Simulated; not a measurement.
# PbS: the cell at several levels of theory

How does the equilibrium cell of PbS built on the rocksalt prototype depend on the functional? It is relaxed with PBE, r2SCAN, PBEsol, LDA and HSE06.

Code: an electronic-structure code. PAW datasets, plane waves, zero pressure. (Simulation; spin polarisation is off.)

## Step 1: The structure to begin with

This is the cell as the run starts from it, not yet at rest; its lengths are not the crystal's.

The symmetry is Fm-3m (No. 225, cubic); a = 5.323 Å in the conventional setting, 18.86 Å³ an atom. Pb has 6 S at 2.66 Å; S has 6 Pb at 2.66 Å.

Structure file:

```xyz
2
Lattice="0.0000 2.6616 2.6616 2.6616 0.0000 2.6616 2.6616 2.6616 0.0000" Properties=species:S:1:pos:R:3 pbc="T T T"
Pb    0.0000    0.0000    0.0000
S     2.6616    2.6616    2.6616
```

## Step 2: PBE: cell and atoms

input.yaml

```yaml
crystal:
  lattice:
    - [0.0, 2.661625, 2.661625]
    - [2.661625, 0.0, 2.661625]
    - [2.661625, 2.661625, 0.0]
  atoms:
    - { symbol: Pb, position: [0.0, 0.0, 0.0] }
    - { symbol: S, position: [0.5, 0.5, 0.5] }
kpoints:
  mp_grid: { grid: [8, 8, 8] }
hamiltonian:
  xc: pbe
scf:
  occupations: { method: fermi_dirac, width: 0.02 }
relax:
  f_tol: 0.005
  cell: {}
```

The run is started by

```bash
> dft run input.yaml --threads 4 --pin off --max-ram 7372MiB --backend cpu --events-out ev --progress --plain --runs-dir out
```

Further steps of the session: Relaxing with r2SCAN; Relaxing with PBEsol; Relaxing with LDA; Relaxing with HSE06.

What does the calculation give? Wanted: for each run, a; volume; space group; SCF geometries.

As calculated:

```
 level  a (Å)  volume (Å³/atom)  space group  SCF geometries
   PBE  6.008            27.104        Fm-3m               8
r2SCAN  5.974            26.657        Fm-3m               4
PBEsol  5.902            25.696        Fm-3m               5
   LDA  5.842            24.927        Fm-3m               5
 HSE06  5.971            26.614        Fm-3m               3
```

**Reading.** The first relaxation changed the volume by +43.7 % from the start. The volume runs from LDA (least) to PBE (most), a spread of 8.7 %, or 2.8 % in length if all axes shared it alike. A measured a is 5.9362 Å (300 K; a printed reference work, textbook); the misses are PBE +1.2 %, r2SCAN +0.6 %, PBEsol -0.6 %, LDA -1.6 %, HSE06 +0.6 %. The calculation is for a static lattice, without the thermal expansion and zero-point motion that a measured cell holds. The meshes differ: PBE 8×8×8, r2SCAN 6×6×6, PBEsol 6×6×6, LDA 6×6×6, HSE06 4×4×4.

**Sources of the measured values.**

A printed reference work, textbook reports, for a bulk crystal of PbS at 300 K: lattice constant a 5.9362 Å.

Wall times with 2 atoms in the input: LDA relaxation, 0.84 s; PBEsol relaxation, 1 s; PBE relaxation, 1.9 s; r2SCAN relaxation, 2.1 s; HSE06 relaxation, 8.4 s. They ran on 4 threads of Intel Xeon 6975P-C (Granite Rapids). Each time covers all that its run computed. The hosts were shared with other jobs. The program was a development build.
